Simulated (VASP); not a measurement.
# Settings for LiH: molecular dynamics at constant energy

LiH, Fm-3m (no. 225), 16 atoms in the cell. PBE, molecular dynamics; PAW potentials Li_sv, H (PBE set). VASP 6.6.1.

Wanted: spread of the conserved energy within 0.5 meV/atom.

Ensemble: NVE; Starting temperature (K): 600; Hydrogen mass (amu): natural.

POSCAR:
```
LiH
1.0
    0.0000000000      4.0735000000      4.0735000000
    4.0735000000      0.0000000000      4.0735000000
    4.0735000000      4.0735000000      0.0000000000
Li H
8 8
Direct
    0.0000000000      0.0000000000      0.0000000000
    0.0000000000      0.0000000000      0.5000000000
    0.0000000000      0.5000000000      0.0000000000
    0.0000000000      0.5000000000      0.5000000000
    0.5000000000      0.0000000000      0.0000000000
    0.5000000000      0.0000000000      0.5000000000
    0.5000000000      0.5000000000      0.0000000000
    0.5000000000      0.5000000000      0.5000000000
    0.2500000000      0.2500000000      0.2500000000
    0.2500000000      0.2500000000      0.7500000000
    0.2500000000      0.7500000000      0.2500000000
    0.2500000000      0.7500000000      0.7500000000
    0.7500000000      0.2500000000      0.2500000000
    0.7500000000      0.2500000000      0.7500000000
    0.7500000000      0.7500000000      0.2500000000
    0.7500000000      0.7500000000      0.7500000000
```

## Time step (fs)

| Time step (fs) | Spread of the conserved energy (meV/atom) | Time (s) |
|---|---|---|
| 3 | 2.40 | 39 |
| 2 | 1.01 | 54 |
| 1.5 | 0.55 | 66 |
| 1 | 0.26 | 82 |
| 0.75 | 0.15 | 97 |
| 0.5 | 0.07 | 147 |
| 0.25 (reference) | 0.02 | 281 |

Chosen: 1, the loosest value from which every tighter one stays within the tolerance.

## All choices together

| Input | Spread of the conserved energy (meV/atom) | Time (s) |
|---|---|---|
| chosen settings | 0.26 | 82 |
| reference settings throughout | 0.02 | 281 |

The tolerance is met.

## The input

INCAR:
```
SYSTEM = LiH
ALGO = Normal ; ANDERSEN_PROB = 0.0
EDIFF = 1E-6 ; ENCUT = 500
GGA = PE ; IBRION = 0
ISIF = 2 ; ISMEAR = 0
ISYM = 0 ; KPAR = 4
LASPH = .True. ; LCHARG = .False.
LREAL = Auto ; LWAVE = .False.
MDALGO = 1 ; NELM = 60
NELMIN = 4 ; NSW = 40
POTIM = 1.0 ; PREC = Normal
RANDOM_SEED = 588293 0 0 ; SIGMA = 0.05
TEBEG = 600
```

KPOINTS:
```
k-points
0
Monkhorst-Pack
  2 2 2
```

Commands:
```
cat potpaw_PBE.64/Li_sv/POTCAR potpaw_PBE.64/H/POTCAR > POTCAR
mpirun -np 4 vasp_std > vasp.out
```

Limits: 40 fs of 16 atoms are too short for converged averages; so short a run can't show a slow drift of the energy; the cell is only 4.7 Å across, so each atom moves in step with near copies of itself.

The chosen input took VASP 6.6.1 82 s on 4 cores (Intel Xeon 6975P-C (Granite Rapids)), a shared host.

## An input that fails: time step far too long

It runs to its end, but against the unchanged starting input it is off by 7.24 meV/atom in the spread of the conserved energy.

Changes against the starting input:
```
- NSW = 80
- POTIM = 0.5
+ NSW = 20
+ POTIM = 5
```
